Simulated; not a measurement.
The calculation used an electronic-structure code, DFT PBE, scalar-relativistic, plane waves, PAW. Settings: cutoff 420 eV, Γ-centred meshes spaced at most about 0.3 Å⁻¹ (2π included), Gaussian smearing. No spin polarisation.

The zero of energy is the elements' standard structures at the same level (H₂ as a molecule); no fitted shifts are applied.

These are static total energies at zero pressure. The comparison covers the computed candidates alone. Weakly bound directions are ill-defined at this level, which has no dispersion term. Spin–orbit coupling, which can matter for I, is left out. Kohn–Sham gaps at this level usually fall short of measured ones. The missing spin–orbit coupling can work the other way here. The reference form of I is held partly by dispersion forces, which this level lacks. With hydrogen, zero-point motion can shift formation energies by some tens of meV/atom.

A search for CaHI gave 4 distinct relaxed structures, 1 of them from databases. Coordination counts H or I atoms around Ca (for each partner element, those within 1.25 times its shortest distance or 1.15 times the sum of covalent radii, where it is the nearest in units of that sum or under 1.3; a plus sign parts groups by distance over the sum of covalent radii).

Task: Which structure of CaHI came out lowest?

Result: The one with space group P4/nmm (No. 129), reached from: a Materials Project cell. It has a = 4.022 Å, c = 9.848 Å, 26.6 Å³/atom, a gap of 3.75 eV on the mesh. Ca has 4 H at 2.35 Å, 4 I at 3.26 Å, 4 Ca at 3.74 Å, 4 Ca at 4.02 Å and 1 I at 4.04 Å; around H lie 4 Ca at 2.35 Å, 4 H at 2.84 Å and 4 I at 3.46 Å; I has 4 Ca at 3.26 Å, 4 H at 3.46 Å, 4 I at 4.02 Å and 1 Ca at 4.04 Å. Its energy over the elements is −1.124 eV/atom. It is a structure that the Crystallography Open Database (COD) lists.

```xyz
6
Lattice="4.0222 0.0000 0.0000 0.0000 4.0222 0.0000 0.0000 0.0000 9.8476" Properties=species:S:1:pos:R:3 pbc="T T T"
Ca    0.0000    2.0111    1.2162
Ca    2.0111    0.0000    8.6313
H     2.0111    2.0111    0.0000
H     0.0000    0.0000    0.0000
I     0.0000    2.0111    7.0282
I     2.0111    0.0000    2.8194
```

Task: How much higher is the Pmmn structure with 32.0 Å³/atom and coordination Ca 2+4 (reached from: TiNCl type (Pmmn))?

Result: 167 meV/atom. Its gap on the mesh is 2.27 eV.

Task: How much higher is the Cmcm structure with 30.0 Å³/atom and coordination Ca 6 (reached from: RbAuS type (Cmcm))?

Result: 200 meV/atom. Its gap on the mesh is 2.23 eV.

Some candidate types were left out of the draw beforehand, so a known form may be missing.
